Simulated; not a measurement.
KNaCl2 as one 4-atom ordering (R-3m) on the rocksalt lattice, relaxed with r2SCAN, was run under altered settings. All numbers are computed, without spin polarisation but where a row says otherwise.

```yaml
crystal:
  lattice:
    - [2.09324, 1.20853, 6.94452]
    - [-2.09324, 1.20853, 6.94452]
    - [0.00000, -2.41707, 6.94452]
  atoms:
    - { symbol: Na, position: [0.00000, 0.00000, 0.00000] }
    - { symbol: K, position: [0.50000, 0.50000, 0.50000] }
    - { symbol: Cl, position: [0.25928, 0.25928, 0.25928] }
    - { symbol: Cl, position: [0.74072, 0.74072, 0.74072] }
```

The base run's other keys:
```yaml
kpoints:
  mp_grid: { grid: [6, 6, 6] }
hamiltonian:
  xc: r2scan
scf:
  occupations: { method: fixed }
  n_extra_bands: 5
```

It takes 6 iterations with 2701 plane waves at 500 eV and 32 k points, and leaves a mean stress of 0.00 GPa. The gap over this mesh is 5.794 eV.

Outcomes, with energy and stress as changes against the base:
```
                         setting            outcome  ΔF (meV/atom)  Δ mean stress (GPa)  gap on the mesh (eV)  iterations
      scf.occupations: cold 0.05          converged            0.0                 0.00                 5.794           6
                 scf.max_iter: 1      not converged              –                    –                     –           1
 kpoints.mp_grid.grid: [8, 8, 1]  converged, warned           +0.1                -0.02                 5.793           6
          basis.ecutrho_ratio: 8          converged            0.0                 0.00                 5.794           6
         scf.n_extra_bands: 5000            refused              –                    –                     –           –
            scf.mixing.beta: 1.0          converged            0.0                 0.00                 5.794           6
              basis.ecutwfc: 500          converged            0.0                 0.00                 5.794           6
scf.mixing.preconditioner: resta          converged            0.0                 0.00                 5.794           6
 kpoints.mp_grid.grid: [1, 1, 8]  converged, warned           +262                +2.57                 5.711           6
   scf.occupations: gaussian 1.5          converged           -0.1                +0.01                 5.794           6
            hamiltonian.xc: hse6            refused              –                    –                     –           –
            hamiltonian.xc: pw91            refused              –                    –                     –           –
```
A dash marks a value that wasn't obtained or can't be compared. Stress is positive in compression. Its mean hides that meshes of lower symmetry stress the axes unequally.

- scf.max_iter: 1. The calculation stopped without meeting its thresholds. It stopped after 1 iteration; the base needs 6. Nothing that it printed is a property of the solid. Error: did not converge after 1 iteration: dr2 = 1.71e-2 (threshold 1.00e-7), under the density mixer `msr1`, which `scf.mixing.algorithm: auto` chose by the deck's other keys (type `scf.mixing.algorithm: msr1` to keep it) […]
- kpoints.mp_grid.grid: [8, 8, 1]. Energy, stress and gap stay within 1 meV an atom, 0.1 GPa and 0.005 eV of the base. The mesh breaks the crystal's symmetry, so the stress, and any force that symmetry no longer fixes, lose it too. Warned: symmetry narrowed by mesh.
- scf.n_extra_bands: 5000. The program doesn't start. Error: inconsistent input (scf.n_extra_bands, basis.ecutwfc, kpoints): n_bands = 5016 exceeds the smallest per-k basis n_pw = 2664 (k-point 16, counted from 0 among those solved) — raise basis.ecutwfc or lower scf.n_extra_bands
- kpoints.mp_grid.grid: [1, 1, 8]. The free energy moves by +262 meV an atom, the mean stress by +2.57 GPa (single components by up to 8.8) and the gap on the mesh by -0.083 eV (to 5.711). The mesh breaks the crystal's symmetry, so the stress, and any force that symmetry no longer fixes, lose it too. The mesh is too coarse. Warned: symmetry narrowed by mesh.
- hamiltonian.xc: hse6. The input is refused before any iteration. Error: YAML parse error: line 14 column 7: hamiltonian.xc: unknown variant `hse6`, expected one of […]
- hamiltonian.xc: pw91. It is rejected at once. Error: YAML parse error: line 14 column 7: hamiltonian.xc: unknown variant `pw91`, expected one of […]

Within 1 meV an atom, 0.1 GPa and 0.005 eV of the base stay: scf.occupations: cold 0.05; kpoints.mp_grid.grid: [8, 8, 1]; basis.ecutrho_ratio: 8; scf.mixing.beta: 1.0; basis.ecutwfc: 500; scf.mixing.preconditioner: resta; scf.occupations: gaussian 1.5.

Time and hardware: 10 of the runs behind this (inputs of 4 atoms; 1 unconverged or failed) lasted 2.5 to 7.5 s of wall time each (median 5.1 s), on 4 threads (processor not recorded). For example: r2SCAN single point, 5.2 s. Launch command: `dft run input.yaml --threads 4 --pin off --max-ram 3686MiB --backend cpu --events-out ev --progress --plain --runs-dir out`. The program was a development build.
